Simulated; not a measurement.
What a trial cell of Sr2TaGaO6 relaxes into

All numbers below come from an electronic-structure code, DFT PBE, scalar-relativistic, plane waves, PAW. Cutoff 420 eV, Γ-centred k mesh, Gaussian smearing, no spin polarisation in the final step.

Sr2TaGaO6 was placed on the sites of a reported K2NaScF6 cell (Fm-3m, No. 225), with Ta in place of Na, Ga in place of Sc, Sr in place of K, O in place of F, at a guessed volume.

```yaml
crystal:
  lattice:
    - [0.00000, 3.88555, 3.88555]
    - [3.88555, 0.00000, 3.88555]
    - [3.88555, 3.88555, 0.00000]
  atoms:
    - { symbol: Sr, position: [0.25000, 0.25000, 0.25000] }
    - { symbol: Sr, position: [0.75000, 0.75000, 0.75000] }
    - { symbol: Ta, position: [0.50000, 0.50000, 0.50000] }
    - { symbol: Ga, position: [0.00000, 0.00000, 0.00000] }
    - { symbol: O, position: [0.76580, 0.23420, 0.23420] }
    - { symbol: O, position: [0.23420, 0.76580, 0.23420] }
    - { symbol: O, position: [0.23420, 0.76580, 0.76580] }
    - { symbol: O, position: [0.76580, 0.23420, 0.76580] }
    - { symbol: O, position: [0.23420, 0.23420, 0.76580] }
    - { symbol: O, position: [0.76580, 0.76580, 0.23420] }
```

Cell and atoms relax at zero pressure; the relaxation can't lower the symmetry of the start. After a coarse first stage the cell is made exact in the group found at 0.06 Å.

Formation energies are uncorrected and refer to the elements' standard structures at the same level (O₂ as a molecule).

Question: What does it relax into?

Answer: It keeps Fm-3m (No. 225). Conventional cell: a = 7.970 Å. Sr is coordinated by 12 O at 2.82 Å; Ta has 6 O at 1.99 Å; around Ga lie 6 O at 2.00 Å; O is coordinated by 1 Ta at 1.99 Å and 1 Ga at 2.00 Å.

```cif
data_structure
_symmetry_space_group_name_H-M 'Fm-3m'
_symmetry_Int_Tables_number 225
_cell_length_a 7.9704
_cell_length_b 7.9704
_cell_length_c 7.9704
_cell_angle_alpha 90.000
_cell_angle_beta 90.000
_cell_angle_gamma 90.000
_cell_volume 506.34
loop_
_atom_site_label
_atom_site_type_symbol
_atom_site_symmetry_multiplicity
_atom_site_Wyckoff_symbol
_atom_site_fract_x
_atom_site_fract_y
_atom_site_fract_z
_atom_site_occupancy
Sr1 Sr 8 c 0.25000 0.75000 0.75000 1
Ta1 Ta 4 b 0.50000 0.00000 0.00000 1
Ga1 Ga 4 a 0.00000 0.00000 0.00000 1
O1 O 24 e 0.25045 0.00000 0.00000 1
```

Question: What are its volume, energy, density and gap?

Answer: The volume per atom is 12.66 Å³, the density is 6.85 g/cm³ and the energy over the elements is -2.744 eV/atom. The gap on the 6×6×6 mesh is 3.99 eV.

The final run used a 6×6×6 mesh on its 10-atom cell and 0.02 eV smearing. Spin–orbit coupling is left out. A structure relaxed within its symmetry needn't be a true minimum.

Cost: 3 runs of about 0.78 core-minutes in all, on Arm Neoverse V2 (shared hosts).